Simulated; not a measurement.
**Run, SiB2Mo5**

The input, for the program (plane waves, PAW):

```yaml
crystal:
  lattice:
    - [5.805389, 0.0, 0.0]
    - [2.896888, -6.122687, 0.0]
    - [0.0, 0.0, 14.156305]
  atoms:
    - { symbol: Si, position: [0.066582, 0.818707, 0.247952] }
    - { symbol: Si, position: [0.693854, 0.590898, 0.058982] }
    - { symbol: Mo, position: [0.642202, 0.038397, 0.260211] }
    - { symbol: Mo, position: [0.102573, 0.138211, 0.340499] }
    - { symbol: Mo, position: [0.382683, 0.884556, 0.152461] }
    - { symbol: Mo, position: [0.923282, 0.819613, 0.088593] }
    - { symbol: Mo, position: [0.449294, 0.740122, 0.341753] }
    - { symbol: Mo, position: [0.17569, 0.350041, 0.034547] }
    - { symbol: Mo, position: [0.881072, 0.574505, 0.219932] }
    - { symbol: Mo, position: [0.429394, 0.492365, 0.17051] }
    - { symbol: Mo, position: [0.889004, 0.18947, 0.160109] }
    - { symbol: Mo, position: [0.310727, 0.41101, 0.335307] }
    - { symbol: B, position: [0.665109, 0.390162, 0.288799] }
    - { symbol: B, position: [0.246024, 0.258672, 0.203681] }
    - { symbol: B, position: [0.124873, 0.009747, 0.017722] }
    - { symbol: B, position: [0.568357, 0.136009, 0.104857] }
kpoints:
  mp_grid: { grid: [4, 3, 1], shift: [0.5, 0.5, 0.0] }
magnetization:
  spin_polarized: false
scf:
  occupations: { method: methfessel_paxton, width: 0.0571 }
  lower_state_search: "off"
  max_iter: 200
hamiltonian:
  pseudopotentials: { kind: paw }
  xc: rpbe
basis:
  ecutwfc: 420
  fft_grid_basis: typed
output:
  forces: true
  stress: true
  eigenvalues: true
  bader: true
  populations: true
  elf: true
  write_potential: true
  volumetric_format: npy
  dos:
    e_range: [-12, 8]
    de: 0.05
    projected: { site_lists: { B: [B], Mo: [Mo], Si: [Si] } }
    method: { smearing: { sigma: 0.1, scheme: gaussian } }
checkpoint:
  read: saved_state
```

The run starts from an earlier solution of this cell. 

Parts of the output:

```
SCF iter   1: F=—  Δρ=1.75e-3  dr2=1.13e-1
SCF iter   2: F=—  S|Δr|=    0.00e0  Δρ=9.32e-4  dr2=7.27e-3
SCF iter   3: F=—  S|Δr|=    0.00e0  Δρ=3.85e-4  dr2=3.38e-3
SCF iter   4: F=—  S|Δr|=    0.00e0  Δρ=1.68e-4  dr2=5.98e-4
SCF iter   5: F=—  S|Δr|=    0.00e0  Δρ=5.47e-5  dr2=5.16e-5
SCF iter   6: F=—  S|Δr|=    0.00e0  Δρ=2.71e-5  dr2=1.13e-5
SCF iter   7: F=—  S|Δr|=    0.00e0  Δρ=1.06e-5  dr2=2.02e-6
SCF iter   8: F=—  S|Δr|=    0.00e0  Δρ=4.04e-6  dr2=2.58e-7
SCF iter   9: F=-51524.8944 eV  S|Δr|=    0.00e0  Δρ=1.68e-6  dr2=3.58e-8
Free energy (F): -51524.8944 eV
Harris-Foulkes:  -51524.8944 eV  (|F-HF|=3.78e-9)
Internal energy: -51524.8945 eV  (E = F + TS)
E sigma→0 (E₀):  -51524.8944 eV
Entropy (-TS):   0.0001 eV (0.007 meV/atom)
Fermi energy:    5.3633 eV
Step filling:    the computed levels leave a gap of 0.0355 eV = 0.6 smearing widths at the electron count; against every level under it full and every level over it empty, smearing changes F+E_penalty+E_count by +1.465 meV and its σ→0 estimate by +1.438 meV
--- Per-component energies (eV) ---
  E_band       = -2737.6686
  E_kinetic    = 4693.7848
  E_local      = -70183.0187  (includes V_loc(G=0)·N_el)
  E_nonlocal   = 1528.4814
  E_hartree    = 32602.9954
  E_xc         = -2074.1094
  E_vxc        = -2532.2243  (∫ρ·V_xc dr)
  E_paw        = -33434.4912  (= ΣΔE_a)
  E_vpaw       = -1450.6891  (= ΣTr[D̂ρ^β])
  E_aug_tail   = 0.0005  (compensation charges beyond the density's cutoff)
  E_ewald      = 15342.4638
  E_core_change = -1.0011  (= ΣΔE_core)
  E_smearing   = 0.0001  (= −TS)
--- Forces (eV/Å), atoms counted from 1 ---
  atom   1  Si     2.5204     0.7744     2.8074
  atom   2  Si     0.3472     1.7193    -2.0316
  atom   3  Mo    -2.5359    -1.5244     2.9166
  atom   4  Mo    -0.5654    -0.2294    -1.9618
  atom   5  Mo     1.3469    -2.7118    -1.9598
  atom   6  Mo     0.5532    -0.5958    -3.0138
  atom   7  Mo     1.6141    -0.2706    -0.3131
  atom   8  Mo    -1.0453     2.4472     2.2307
  atom   9  Mo    -1.1941     1.6448     1.9614
  atom  10  Mo    -2.4948     0.7948    -2.1112
  atom  11  Mo     2.9245    -1.5289    -2.1334
  atom  12  Mo    -1.3870    -1.0183     1.8474
  atom  13  B      1.9392     1.5388     1.6829
  atom  14  B     -0.2925     0.6003    -0.8806
  atom  15  B      0.1414    -1.0282     1.1727
  atom  16  B     -1.8721    -0.6123    -0.2138
--- Stress (GPa, compression-positive) ---
        6.6512      -0.0374       0.8328
       -0.0374       3.2930      -1.1729
        0.8328      -1.1729       3.2676
  P = ⅓ Tr σ = 4.4040 GPa (44.040 kbar)
--- Löwdin populations: 16 sites ---
  site symbol       q [e]
     0     Si      3.9520
     1     Si      4.0516
     2     Mo     13.7558
     3     Mo     13.7538
     4     Mo     13.7078
     5     Mo     13.6919
     6     Mo     13.8228
     7     Mo     13.5434
     8     Mo     13.7772
     9     Mo     13.6851
    10     Mo     13.5544
    11     Mo     13.6992
    12      B      3.6837
    13      B      3.5268
    14      B      3.4573
    15      B      3.5214
  spilling = 0.0051 (of n_electrons = 160.0000)
--- Bader charges: 16 sites ---
  site symbol  charge [e]  shift [e]
     0     Si     -0.3112     0.0065
     1     Si     -0.3944     0.0016
     2     Mo      0.3120     0.0050
     3     Mo      0.2967     0.0005
     4     Mo      0.4370     0.0002
     5     Mo      0.4595     0.0004
     6     Mo      0.0874     0.0002
     7     Mo      0.5136     0.0009
     8     Mo      0.3567     0.0004
     9     Mo      0.4918     0.0018
    10     Mo      0.5915     0.0006
    11     Mo      0.2450     0.0009
    12      B     -0.9002     0.0020
    13      B     -0.8182     0.0012
    14      B     -0.6359     0.0004
    15      B     -0.7313     0.0010
```

Origin: a slab in vacuum, so it need not be a known compound. Caveats: the exchange-correlation potential is rough where the density is thin; many states at the Fermi level without spin polarisation, so a magnetic state may lie lower; the k mesh is coarse if the cell is a metal; atoms or cell far from equilibrium; forces of this functional can be a tenth off on these datasets; stress is the mean over slab and vacuum.

Cost: the run behind this (16 atoms in its input) needed 3.6 min of wall time on 2 threads (processor not recorded). The program was a development build.
